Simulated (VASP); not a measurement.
System: CeGa₂Pd₂, a cell derived from the structure in space group 129 by a strain and random displacements, 10 atoms in the cell.

All numbers below come from VASP, PBE, plane waves, standard recommended PAW potentials, 4f in the valence.

Cutoff 283 eV; orbitals from an earlier step on the same cell; potentials Ce Ga_d Pd; PREC = Normal; LASPH off; k-mesh 3×3×1 Γ-centred; Fermi–Dirac smearing of 0.15 eV; no spin polarisation; no spin–orbit coupling.

```xyz
10
Lattice="4.4252 0.0016 -0.0617 0.0016 4.3271 -0.0112 -0.1411 -0.0257 9.9775" Properties=species:S:1:pos:R:3 pbc="T T T"
Ce    3.6837    3.5157    3.0302
Ce    1.4252    1.3547    8.1007
Ga    3.6975    1.4507    5.4795
Ga    1.4691    3.4892    5.6080
Ga    3.6035    3.5429    9.3040
Ga    1.4852    1.4041    1.8171
Pd    3.7768    1.3652    0.5724
Pd    1.4776    3.5142    0.6909
Pd    3.6153    3.4726    6.7749
Pd    1.5236    1.3345    4.2850
```

Forces on the other atoms:

```tsv
atom	Fx (eV/Å)	Fy (eV/Å)	Fz (eV/Å)
Ce1	0.054	0.190	0.376
Ga3	0.378	-1.030	-0.095
Ga4	-0.590	0.223	-0.147
Ga5	-0.291	-0.313	-0.386
Ga6	0.572	-0.522	0.627
Pd7	-0.577	0.265	-0.095
Pd9	0.526	0.912	0.687
Pd10	-0.367	-0.147	0.050
```

Q: What forces (eV/Å) act on Pd8 and Ce2, and what is the pressure?

A: Pd8: (0.322, 0.447, -0.674); Ce2: (-0.027, -0.025, -0.344). The pressure is 2.45 GPa.

VASP prints the stress at a fixed plane-wave basis, so it holds the Pulay stress of this cutoff.

The k-mesh is coarse, so these values belong to this mesh and can lie far from the converged ones. The open f shell is treated without spin here, so this is a model state and not the ground state. At or near VASP's default cutoff a basis error can pull the printed pressure down, by about 1 GPa or less for soft potentials and by 10 GPa or more for hard ones such as O, N and F, so even its sign can be wrong.
